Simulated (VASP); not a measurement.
The system is Ba2ZrO4.

```
Ba Zr O
1.0
    -2.78067    2.78067    4.55062
     2.78067   -2.78067    4.55062
     2.78067    2.78067   -4.55062
Ba Zr O
2 1 4
Direct
  0.50000 0.00000 0.50000
  0.00000 0.50000 0.50000
  0.00000 0.00000 0.00000
  0.40296 0.40296 0.00000
  0.59704 0.59704 0.00000
  0.75000 0.25000 0.50000
  0.25000 0.75000 0.50000
```

The cell was built by a generator and needn't be a form met in nature.

```yaml
Program: VASP 6.6.1
Task: relaxation of cell and atoms
Functional: PBE
Potentials_or_basis: VASP PAW PBE potentials, release 64 (Ba_sv, Zr_sv, O)
Cutoff: 520 eV
k_mesh: 4 × 4 × 4
Occupations: gaussian, width 0.15 eV
Spin: no spin polarisation
```

At the start: pressure 4.2 GPa; volume 20.11 Å³/atom.

**Question.** Where does the relaxation end?

**Answer.** Over 10 steps the energy falls by 220.3 meV/atom and the volume is 25.83 Å³/atom (+28.4 %); space group I4/mmm (No. 139, to 0.05 Å).

The path:
```csv
step,energy change (eV),largest force (eV/Å),pressure (GPa),volume (Å³)
1,0.0000,3.4494,4.19,140.74
2,-1.1250,0.4911,4.56,151.66
3,-1.1517,1.0883,5.39,153.77
4,-1.4556,0.7236,0.04,179.37
5,-1.4654,0.7541,0.62,175.32
6,-1.5020,1.0322,-0.51,179.12
7,-1.5057,0.6423,-0.29,178.20
8,-1.5383,0.1967,0.38,179.47
9,-1.5389,0.1434,0.44,179.64
10,-1.5422,0.0039,0.42,180.78
```

Final structure:
```yaml
crystal:
  lattice:
    - [-3.10137, 3.10137, 4.69864]
    - [3.10137, -3.10137, 4.69864]
    - [3.10137, 3.10137, -4.69864]
  atoms:
    - { symbol: Ba, position: [0.50000, 0.00000, 0.50000] }
    - { symbol: Ba, position: [0.00000, 0.50000, 0.50000] }
    - { symbol: Zr, position: [0.00000, 0.00000, 0.00000] }
    - { symbol: O, position: [0.42696, 0.42696, 0.00000] }
    - { symbol: O, position: [0.57304, 0.57304, 0.00000] }
    - { symbol: O, position: [0.75000, 0.25000, 0.50000] }
    - { symbol: O, position: [0.25000, 0.75000, 0.50000] }
```

Caveat: the k mesh is coarse (spacing up to 0.40 Å⁻¹), so the values aren't converged; the volume moved by over 15 % at a fixed basis, so the end points are rough.

Time and hardware: the PBE cell relaxation behind this (7 atoms in its input) took 7.9 min (wall time) on one MPI rank of Intel Xeon Platinum 8259CL (Skylake/Cascade Lake). Launch command: `mpirun -np 1 vasp_std > vasp.out`. The host was shared with other jobs.
